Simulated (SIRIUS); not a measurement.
Runs of SIRIUS 7.12.0 on CuO. It takes space group P-6m2 (No. 187, hexagonal). The conventional cell has a = 2.836 Å, b = 2.836 Å, c = 2.768 Å, α = 90.00°, β = 90.00°, γ = 120.00°. Around Cu (site symmetry -6m2) lie 6 O at 2.14 Å. O (site symmetry -6m2) has 6 Cu at 2.14 Å as nearest neighbours. Measurements of this composition are mostly on another form, of space group No. 15.

```csv
level,V0 of scaled cells (Å³/atom),B0 (GPa)
BLYP,(a),154
RPBE,(b),154
AM05,9.12,195
PBEsol,9.12,199
revPBE,9.83,159
WC,9.15,200
```

Alike in all rows: task equation of state; potentials or basis all-electron FP-LAPW, apw+lo standard; no spin polarisation; cell as given; k mesh 6 × 6 × 5; cutoff (eV) 290; smearing fermi-dirac 0.05 eV; the mesh is coarse, so values aren't converged.

Q: Estimate the missing entries.

A: (a) 10.03; (b) 9.92.

Caveats: all runs use coarse meshes; the cell was scaled at fixed shape and fractional positions, which overstates the stiffness of a crystal with free parameters, most of all of layers and chains; the run has no spin polarisation.

Runs at the PBE level aren't shown here.

Timing: 6 timed runs behind this (inputs of 2 atoms) needed 3.2 to 3.5 min of wall time each (median 3.4 min), on 2 threads of Arm Neoverse V2. For example: BLYP equation of state, 3.2 min; revPBE equation of state, 3.5 min. The times give a sense of scale, and aren't a controlled comparison. The hosts were shared with other jobs, which can slow a run.
